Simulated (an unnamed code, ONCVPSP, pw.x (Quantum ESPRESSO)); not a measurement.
## pw.x on diamond B: one setting changed

Potential: optimised norm-conserving Vanderbilt (ONCV), ONCVPSP 4.0.1.1 (patched build), LDA (Perdew-Wang 92); core [He], reference 2s2 2p1; waves: 2s: rc 1.20 bohr, ncon 5, nbas 9, qcut 5.2 1/bohr, 2 projectors, debl 1.3 Ha; 2p: rc 1.95 bohr, ncon 5, nbas 9, qcut 5 1/bohr, 2 projectors, debl 0.8 Ha; local part: polynomial inside 1.20 bohr (lpopt 4, dvloc0 0 Ha); core correction: Teter function, parameters optimised by the program.

The reference run (k-mesh 11³, cutoffs 80/320 Ry, Fermi–Dirac 0.01 Ry, mixing_beta 0.4, conv_thr 1e-9, no spin) gives -1.97 GPa at 8.022 Å³/atom, where all-electron LAPW gives -0.11 GPa. This run, with its own iteration cap, changes ecutrho/ecutwfc to 1.2, a wrong or extreme entry chosen on purpose.

```
&control
  calculation='scf', prefix='x', pseudo_dir='./', outdir='./tmp', tstress=.true., disk_io='none'
/
&system
  ibrav=0, nat=2, ntyp=1, ecutwfc=80, ecutrho=96, nbnd=10,
  occupations='smearing', smearing='fd', degauss=0.01
/
&electrons
  conv_thr=1e-09, mixing_beta=0.4, electron_maxstep=70
/
ATOMIC_SPECIES
B 1.0 B.UPF
CELL_PARAMETERS angstrom
  0.00000000 2.00183166 2.00183166
  2.00183166 0.00000000 2.00183166
  2.00183166 2.00183166 0.00000000
ATOMIC_POSITIONS crystal
B 0.0000 0.0000 0.0000
B 0.2500 0.2500 0.2500
K_POINTS automatic
11 11 11 0 0 0
```

```bash
pw.x < B.scf.in > B.scf.out
```

Q: How does the run end?

A: It converges in 7 iterations; the free energy moves by -3.7 meV/atom and the pressure by +0.80 GPa. Below 4 the density is truncated and F is no longer variational, so a small shift in one case is no licence.

```
Message from routine set_cutoff:
     ecutrho < 4*ecutwfc, are you sure?
     Message from routine setup:
     using ibrav=0 with symmetry is DISCOURAGED, use correct ibrav instead
     lattice parameter (alat)  =       5.3498  a.u.
     unit-cell volume          =     108.2703 (a.u.)^3
     number of electrons       =         6.00
     number of Kohn-Sham states=           10
     kinetic-energy cutoff     =      80.0000  Ry
     charge density cutoff     =      96.0000  Ry
     scf convergence threshold =      1.0E-09
     Exchange-correlation= SLA  PW   NOGX NOGC
     number of k points=    56  Fermi-Dirac smearing, width (Ry)=  0.0100
     Message from routine gk_sort:
     unexpected exit from do-loop
     Message from routine gk_sort:
     unexpected exit from do-loop
     Message from routine gk_sort:
     unexpected exit from do-loop
     Message from routine gk_sort:
     unexpected exit from do-loop
     Message from routine gk_sort:
     unexpected exit from do-loop
     Message from routine gk_sort:
     unexpected exit from do-loop
     [... 1 repeated lines left out ...]
     unexpected exit from do-loop
     [... 1 repeated lines left out ...]
     unexpected exit from do-loop
     [... 1 repeated lines left out ...]
     unexpected exit from do-loop
     [... 1 repeated lines left out ...]
     unexpected exit from do-loop
     [... 1 repeated lines left out ...]
     unexpected exit from do-loop
     [... 1 repeated lines left out ...]
     unexpected exit from do-loop
     [... 1 repeated lines left out ...]
     unexpected exit from do-loop
     iteration #  1     ecut=    80.00 Ry     beta= 0.40
     total energy              =     -16.93959820 Ry
     estimated scf accuracy    <       0.04256419 Ry
     iteration #  2     ecut=    80.00 Ry     beta= 0.40
     total energy              =     -16.93548143 Ry
     estimated scf accuracy    <       0.01087934 Ry
     iteration #  3     ecut=    80.00 Ry     beta= 0.40
     total energy              =     -16.93644684 Ry
     estimated scf accuracy    <       0.00004857 Ry
     iteration #  4     ecut=    80.00 Ry     beta= 0.40
     total energy              =     -16.93645655 Ry
     estimated scf accuracy    <       0.00000466 Ry
     iteration #  5     ecut=    80.00 Ry     beta= 0.40
     total energy              =     -16.93645712 Ry
     estimated scf accuracy    <       0.00000003 Ry
     iteration #  6     ecut=    80.00 Ry     beta= 0.40
     total energy              =     -16.93645713 Ry
     estimated scf accuracy    <       0.00000002 Ry
     iteration #  7     ecut=    80.00 Ry     beta= 0.40
     the Fermi energy is     6.6478 ev
!    total energy              =     -16.93645713 Ry
     estimated scf accuracy    <          1.1E-10 Ry
     smearing contrib. (-TS)   =      -0.00428724 Ry
     The total energy is F=E-TS. E is the sum of the following terms:
     one-electron contribution =       5.53938781 Ry
     hartree contribution      =       0.57978129 Ry
     xc contribution           =     -10.23550766 Ry
     ewald contribution        =     -12.81583134 Ry
     convergence has been achieved in   7 iterations
          total   stress  (Ry/bohr**3)                   (kbar)     P=      -11.76
     Message from routine punch:
     Nothing written, as per user request (disk_io='none')
```

The run took about 4.7 s on one core of a shared host (Neoverse-N1, 64 threads, 124 GiB, load 52).

Quantum ESPRESSO was version 7.5.
